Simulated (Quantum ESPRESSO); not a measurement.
# CuO (Pm-3m) in Quantum ESPRESSO: further runs, part 2 of 2

Quantum ESPRESSO 7.5. The steps go on from the part before.

## 4. Band structure, PBEsol

Input file pw.in:

```
&CONTROL
  calculation = 'scf'
  prefix = 'pwscf'
  outdir = './tmp'
  pseudo_dir = './pseudo'
  tprnfor = .true.
  tstress = .true.
  disk_io = 'low'
/
&SYSTEM
  ibrav = 0
  nat = 2
  ntyp = 2
  ecutwfc = 56
  ecutrho = 448
  nbnd = 19
  occupations = 'smearing'
  smearing = 'fd'
  degauss = 0.00367493
/
&ELECTRONS
  conv_thr = 4d-10
  electron_maxstep = 120
  mixing_beta = 0.5
/
ATOMIC_SPECIES
Cu    63.5460 cu_pbesol_v1.2.uspp.F.UPF
O     15.9990 o_pbesol_v1.2.uspp.F.UPF
CELL_PARAMETERS bohr
   4.8236215721    0.0000000000    0.0000000000
   0.0000000000    4.8236215721    0.0000000000
   0.0000000000    0.0000000000    4.8236215721
ATOMIC_POSITIONS bohr
Cu     0.0000000000    0.0000000000    0.0000000000
O      2.4118107861    2.4118107861    2.4118107861
K_POINTS automatic
10 10 10 0 0 0
```

Input file pp_density.in:

```
&INPUTPP
  prefix = 'pwscf'
  outdir = './tmp'
  filplot = 'density.dat'
  plot_num = 0
/
&PLOT
  nfile = 1
  filepp(1) = 'density.dat'
  iflag = 3
  output_format = 6
  fileout = 'density.cube'
/
```

Input file pp_potential.in:

```
&INPUTPP
  prefix = 'pwscf'
  outdir = './tmp'
  filplot = 'potential.dat'
  plot_num = 11
/
&PLOT
  nfile = 1
  filepp(1) = 'potential.dat'
  iflag = 3
  output_format = 6
  fileout = 'potential.cube'
/
```

Input file bands.in:

```
&CONTROL
  calculation = 'bands'
  prefix = 'pwscf'
  outdir = './tmp'
  pseudo_dir = './pseudo'
  disk_io = 'low'
  verbosity = 'high'
/
&SYSTEM
  ibrav = 0
  nat = 2
  ntyp = 2
  ecutwfc = 56
  ecutrho = 448
  nbnd = 19
  occupations = 'smearing'
  smearing = 'fd'
  degauss = 0.00367493
/
&ELECTRONS
  conv_thr = 1d-08
  electron_maxstep = 120
  mixing_beta = 0.5
  diago_full_acc = .true.
  startingwfc = 'random'
/
ATOMIC_SPECIES
Cu    63.5460 cu_pbesol_v1.2.uspp.F.UPF
O     15.9990 o_pbesol_v1.2.uspp.F.UPF
CELL_PARAMETERS bohr
   4.8236215721    0.0000000000    0.0000000000
   0.0000000000    4.8236215721    0.0000000000
   0.0000000000    0.0000000000    4.8236215721
ATOMIC_POSITIONS bohr
Cu     0.0000000000    0.0000000000    0.0000000000
O      2.4118107861    2.4118107861    2.4118107861
K_POINTS crystal
60
 0.0000000000  0.0000000000  0.0000000000 1
 0.0000000000  0.0714285714  0.0000000000 1
 0.0000000000  0.1428571429  0.0000000000 1
 0.0000000000  0.2142857143  0.0000000000 1
 0.0000000000  0.2857142857  0.0000000000 1
 0.0000000000  0.3571428571  0.0000000000 1
 0.0000000000  0.4285714286  0.0000000000 1
 0.0000000000  0.5000000000  0.0000000000 1
 0.0714285714  0.5000000000  0.0000000000 1
 0.1428571429  0.5000000000  0.0000000000 1
 0.2142857143  0.5000000000  0.0000000000 1
 0.2857142857  0.5000000000  0.0000000000 1
 0.3571428571  0.5000000000  0.0000000000 1
 0.4285714286  0.5000000000  0.0000000000 1
 0.5000000000  0.5000000000  0.0000000000 1
 0.4545454545  0.4545454545  0.0000000000 1
 0.4090909091  0.4090909091  0.0000000000 1
 0.3636363636  0.3636363636  0.0000000000 1
 0.3181818182  0.3181818182  0.0000000000 1
 0.2727272727  0.2727272727  0.0000000000 1
 0.2272727273  0.2272727273  0.0000000000 1
 0.1818181818  0.1818181818  0.0000000000 1
 0.1363636364  0.1363636364  0.0000000000 1
 0.0909090909  0.0909090909  0.0000000000 1
 0.0454545455  0.0454545455  0.0000000000 1
 0.0000000000  0.0000000000  0.0000000000 1
 0.0357142857  0.0357142857  0.0357142857 1
 0.0714285714  0.0714285714  0.0714285714 1
 0.1071428571  0.1071428571  0.1071428571 1
 0.1428571429  0.1428571429  0.1428571429 1
 0.1785714286  0.1785714286  0.1785714286 1
 0.2142857143  0.2142857143  0.2142857143 1
 0.2500000000  0.2500000000  0.2500000000 1
 0.2857142857  0.2857142857  0.2857142857 1
 0.3214285714  0.3214285714  0.3214285714 1
 0.3571428571  0.3571428571  0.3571428571 1
 0.3928571429  0.3928571429  0.3928571429 1
 0.4285714286  0.4285714286  0.4285714286 1
 0.4642857143  0.4642857143  0.4642857143 1
 0.5000000000  0.5000000000  0.5000000000 1
 0.4545454545  0.5000000000  0.4545454545 1
 0.4090909091  0.5000000000  0.4090909091 1
 0.3636363636  0.5000000000  0.3636363636 1
 0.3181818182  0.5000000000  0.3181818182 1
 0.2727272727  0.5000000000  0.2727272727 1
 0.2272727273  0.5000000000  0.2272727273 1
 0.1818181818  0.5000000000  0.1818181818 1
 0.1363636364  0.5000000000  0.1363636364 1
 0.0909090909  0.5000000000  0.0909090909 1
 0.0454545455  0.5000000000  0.0454545455 1
 0.0000000000  0.5000000000  0.0000000000 1
 0.5000000000  0.5000000000  0.0000000000 1
 0.5000000000  0.5000000000  0.0625000000 1
 0.5000000000  0.5000000000  0.1250000000 1
 0.5000000000  0.5000000000  0.1875000000 1
 0.5000000000  0.5000000000  0.2500000000 1
 0.5000000000  0.5000000000  0.3125000000 1
 0.5000000000  0.5000000000  0.3750000000 1
 0.5000000000  0.5000000000  0.4375000000 1
 0.5000000000  0.5000000000  0.5000000000 1
```

Potentials or basis: GBRV 1.5 PBEsol.

Launch:

```bash
$ OMP_NUM_THREADS=1 pw.x -in pw.in > pw.out
$ OMP_NUM_THREADS=1 pp.x -in pp_density.in > pp_density.out
$ OMP_NUM_THREADS=1 pp.x -in pp_potential.in > pp_potential.out
$ OMP_NUM_THREADS=1 pw.x -in bands.in > bands.out
```

Results (log left out):

```yaml
Free_energy: -5926.5523 eV
Pressure: 10.3 GPa
Band_gap_on_the_k_mesh: none (metal or under the smearing width)
```

Levels at the corners of the path, in eV from the Fermi level:
```
point  band 10  band 11  band 12  band 13  band 14  band 15  band 16  band 17
    Γ    -2.16    -1.74    -1.74    -1.74     1.17    16.03    16.03    20.78
    X    -1.67    -1.21     0.47     0.47     6.80     8.59    17.54    18.25
    M    -2.28    -2.26    -1.23    -1.08     5.44    11.94    11.94    17.84
    Γ    -2.16    -1.74    -1.74    -1.74     1.17    16.03    16.03    20.78
    R    -1.20     0.38     0.38     0.38     6.88     6.88     6.88    14.20
    X    -1.67    -1.21     0.47     0.47     6.80     8.59    17.54    18.25
    M    -2.28    -2.26    -1.23    -1.08     5.44    11.94    11.94    17.84
    R    -1.20     0.38     0.38     0.38     6.88     6.88     6.88    14.20
```

Caveat: an odd number of electrons without spin polarisation forces a metal; a magnetic or distorted state may lie lower; the run has no spin polarisation; semilocal functionals often make such compounds metallic where correlation or magnetic order opens a gap, which also shifts bond lengths. With open d or f shells a metallic result of PBEsol can be an artefact of self-interaction; +U or a hybrid may open a gap.

## 5. Summary

```csv
level,potentials or basis,k mesh,cutoff (eV),symmetry,SCF threshold,form of the LDA correlation,gap on the mesh (eV),pressure (GPa)
r2SCAN,SG15 PBE 1.2,8 × 8 × 8,1197,off,1e-08 Ry,-,none,12.0
LDA,GBRV 1.5 LDA,10 × 10 × 10,762,-,4e-10 Ry,PZ81,none,2.0
PBEsol,GBRV 1.5 PBEsol,10 × 10 × 10,762,-,4e-10 Ry,-,none,10.3
```

Alike in all rows: task band structure; no spin polarisation; cell as given; smearing fermi-dirac 0.05 eV.

Caveats: an odd number of electrons without spin polarisation forces a metal; a magnetic or distorted state may lie lower; the run has no spin polarisation; semilocal functionals often make such compounds metallic where correlation or magnetic order opens a gap, which also shifts bond lengths; the potentials were made for another functional, which shifts forces and pressure (some runs).

Total energies depend on the potentials used, so only differences within one code and one set of settings carry meaning.
